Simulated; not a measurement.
Here are 3 structures of NiTe2, each relaxed with r2SCAN+rVV10. Computed values alone, no measurements; non-magnetic cells, some hypothetical.

CdI2 type:
```cif
data_structure
_symmetry_space_group_name_H-M 'P-3m1'
_symmetry_Int_Tables_number 164
_cell_length_a 3.8441
_cell_length_b 3.8441
_cell_length_c 5.3129
_cell_angle_alpha 90.000
_cell_angle_beta 90.000
_cell_angle_gamma 120.000
_cell_volume 67.99
loop_
_atom_site_label
_atom_site_type_symbol
_atom_site_symmetry_multiplicity
_atom_site_Wyckoff_symbol
_atom_site_fract_x
_atom_site_fract_y
_atom_site_fract_z
_atom_site_occupancy
Ni1 Ni 1 a 0.00000 0.00000 0.00000 1
Te1 Te 2 d 0.33333 0.66667 0.24526 1
```

3R-MoS2 type:
```cif
data_structure
_symmetry_space_group_name_H-M 'R3m:H'
_symmetry_Int_Tables_number 160
_cell_length_a 3.7157
_cell_length_b 3.7157
_cell_length_c 17.9714
_cell_angle_alpha 90.000
_cell_angle_beta 90.000
_cell_angle_gamma 120.000
_cell_volume 214.88
loop_
_atom_site_label
_atom_site_type_symbol
_atom_site_symmetry_multiplicity
_atom_site_Wyckoff_symbol
_atom_site_fract_x
_atom_site_fract_y
_atom_site_fract_z
_atom_site_occupancy
Ni1 Ni 3 a 0.00000 0.00000 0.00039 1
Te1 Te 3 a 0.33333 0.66667 0.25279 1
Te2 Te 3 a 0.66667 0.33333 0.08015 1
```

CdCl2 type:
```cif
data_structure
_symmetry_space_group_name_H-M 'R-3m:H'
_symmetry_Int_Tables_number 166
_cell_length_a 3.7624
_cell_length_b 3.7624
_cell_length_c 17.3895
_cell_angle_alpha 90.000
_cell_angle_beta 90.000
_cell_angle_gamma 120.000
_cell_volume 213.18
loop_
_atom_site_label
_atom_site_type_symbol
_atom_site_symmetry_multiplicity
_atom_site_Wyckoff_symbol
_atom_site_fract_x
_atom_site_fract_y
_atom_site_fract_z
_atom_site_occupancy
Ni1 Ni 3 a 0.00000 0.00000 0.00000 1
Te1 Te 6 c 0.00000 0.00000 0.25564 1
```

(1) Order them by r2SCAN+rVV10 energy an atom, lowest first.
A. CdCl2 type
B. CdI2 type
C. 3R-MoS2 type

(2) What gaps does r2SCAN give on these cells?

(3) What gaps does PBE give on these cells?

Answers

(1) B (0 meV/atom), A (27 meV/atom), C (133 meV/atom).

(2) CdI2 type: none (overlap 1.61); 3R-MoS2 type: none (overlap 1.72); CdCl2 type: none (overlap 2.06) (eV; d direct, i indirect).

(3) CdI2 type: none (overlap 1.66); 3R-MoS2 type: none (overlap 1.78); CdCl2 type: none (overlap 2.06) (eV; d direct, i indirect).

Spin-orbit coupling is left out, which matters wherever the heavy atoms make up the band edges.

Overlapping bands make a metal at that level, for which these meshes are coarse; small forces, stresses and energy differences are uncertain.

Timing: 12 timed runs behind this (inputs of 3 atoms) took 13 s to 5.1 min of wall time each (median 33 s), on 2 threads of Arm Neoverse N1 or Intel Xeon at 2.5 GHz (Skylake/Cascade Lake), where recorded. Among them: PBE band structure (3 runs), 13 to 22 s each; r2SCAN single point (3 runs), 20 to 34 s each; r2SCAN+rVV10 relaxation (3 runs), 2.9 to 5.1 min each. Launch command: `dft run input.yaml --threads 2 --pin off --max-ram 2211MiB --backend cpu --events-out ev --progress --plain --runs-dir out`. The times give a sense of scale, and aren't a controlled comparison. Some hosts were shared, so the times are rough. The program was a development build.
